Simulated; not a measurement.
Input, command and steps of a relaxation.

```yaml
crystal:
  lattice:
    - [4.2977104602, 0.0, 0.0]
    - [-2.1488552301, 3.7219264366, 0.0]
    - [0.0, 0.0, 6.6865393707]
  atoms:
    - { symbol: "Y", position: [0.3333333333, 0.6666666667, 0.245] }
    - { symbol: "Y", position: [0.6666666667, 0.3333333333, 0.755] }
    - { symbol: S, position: [0.0, 0.0, 0.0] }
    - { symbol: S, position: [0.3333333333, 0.6666666667, 0.645] }
    - { symbol: S, position: [0.6666666667, 0.3333333333, 0.355] }
basis:
  ecutwfc: 420
kpoints:
  mp_grid: { grid: [6, 6, 4] }
hamiltonian:
  xc: pbe
scf:
  occupations: { method: gaussian, width: 0.1 }
  lower_state_search: "off"
output:
  forces: true
  stress: true
  eigenvalues: true
relax:
  adjacent_minimum: "off"
  f_tol: 0.04
  max_steps: 70
  cell: { stress_tol: 0.4 }
```

```bash
dft run input.yaml --threads 1 --pin off --max-ram 2560MiB --backend cpu --events-out ev --progress --plain --runs-dir out
```

Computed with an electronic-structure code, DFT PBE, scalar-relativistic, plane waves, PAW.

Of 7 frames 6 are shown, positions in Å and forces in eV/Å; the SCF threshold varies from step to step. Steps run on the plane waves of an earlier cell, with a Pulay correction in the pressure. The basis is chosen afresh for the last frame, the zero of the energies, and at times for earlier ones too; energy and pressure step there, also at an unchanged geometry.

```xyz
5
Lattice="4.2977 0.0000 0.0000 -2.1489 3.7219 0.0000 0.0000 0.0000 6.6865" Properties=species:S:1:pos:R:3:forces:R:3 pbc="T T T" step=1 free_energy_over_end_meV_per_atom=59.25 pressure_GPa=8.61
Y     0.0000    2.4813    1.6382    0.0000    0.0000   -0.7063
Y     2.1489    1.2406    5.0483    0.0000    0.0000    0.7063
S     0.0000    0.0000    0.0000    0.0000    0.0000    0.0000
S     0.0000    2.4813    4.3128    0.0000    0.0000    0.0531
S     2.1489    1.2406    2.3737    0.0000    0.0000   -0.0531
5
Lattice="4.4601 0.0000 0.0000 -2.2300 3.8625 0.0000 0.0000 0.0000 7.0160" Properties=species:S:1:pos:R:3:forces:R:3 pbc="T T T" step=2 free_energy_over_end_meV_per_atom=10.06 pressure_GPa=-2.31
Y     0.0000    2.5750    1.6827    0.0000    0.0000    0.2346
Y     2.2300    1.2875    5.3333    0.0000    0.0000   -0.2346
S     0.0000    0.0000    0.0000    0.0000    0.0000    0.0000
S     0.0000    2.5750    4.5404    0.0000    0.0000   -0.0010
S     2.2300    1.2875    2.4756    0.0000    0.0000    0.0010
5
Lattice="4.3907 0.0000 0.0000 -2.1953 3.8024 0.0000 0.0000 0.0000 7.0831" Properties=species:S:1:pos:R:3:forces:R:3 pbc="T T T" step=3 free_energy_over_end_meV_per_atom=1.56 pressure_GPa=-0.44
Y     0.0000    2.5350    1.7170    0.0000    0.0000   -0.0079
Y     2.1953    1.2675    5.3662    0.0000    0.0000    0.0079
S     0.0000    0.0000    0.0000    0.0000    0.0000    0.0000
S     0.0000    2.5350    4.5423    0.0000    0.0000    0.0992
S     2.1953    1.2675    2.5409    0.0000    0.0000   -0.0992
5
Lattice="4.3563 0.0000 0.0000 -2.1781 3.7727 0.0000 0.0000 0.0000 7.1681" Properties=species:S:1:pos:R:3:forces:R:3 pbc="T T T" step=4 free_energy_over_end_meV_per_atom=0.25 pressure_GPa=0.05
Y     0.0000    2.5151    1.7315    0.0000    0.0000   -0.0533
Y     2.1781    1.2576    5.4367    0.0000    0.0000    0.0533
S     0.0000    0.0000    0.0000    0.0000    0.0000    0.0000
S     0.0000    2.5151    4.6046    0.0000    0.0000   -0.0488
S     2.1781    1.2576    2.5636    0.0000    0.0000    0.0488
5
Lattice="4.3423 0.0000 0.0000 -2.1711 3.7605 0.0000 0.0000 0.0000 7.2065" Properties=species:S:1:pos:R:3:forces:R:3 pbc="T T T" step=5 free_energy_over_end_meV_per_atom=0.15 pressure_GPa=-0.01
Y     0.0000    2.5070    1.7260    0.0000    0.0000    0.0463
Y     2.1711    1.2535    5.4806    0.0000    0.0000   -0.0463
S     0.0000    0.0000    0.0000    0.0000    0.0000    0.0000
S     0.0000    2.5070    4.6177    0.0000    0.0000    0.0200
S     2.1711    1.2535    2.5889    0.0000    0.0000   -0.0200
5
Lattice="4.3470 0.0000 0.0000 -2.1735 3.7646 0.0000 0.0000 0.0000 7.1964" Properties=species:S:1:pos:R:3:forces:R:3 pbc="T T T" step=7 free_energy_over_end_meV_per_atom=0.00 pressure_GPa=0.01
Y     0.0000    2.5097    1.7307    0.0000    0.0000   -0.0019
Y     2.1735    1.2549    5.4657    0.0000    0.0000    0.0019
S     0.0000    0.0000    0.0000    0.0000    0.0000    0.0000
S     0.0000    2.5097    4.6138    0.0000    0.0000   -0.0006
S     2.1735    1.2549    2.5826    0.0000    0.0000    0.0006
```

The start puts this composition into another compound's structure type, which needn't suit it. At the end the space group is P-3m1 (tolerance 0.05 Å).

It took 31 s on 1 thread of Arm Neoverse V1 (shared host), peak memory 0.38 GiB.

The k mesh is coarse.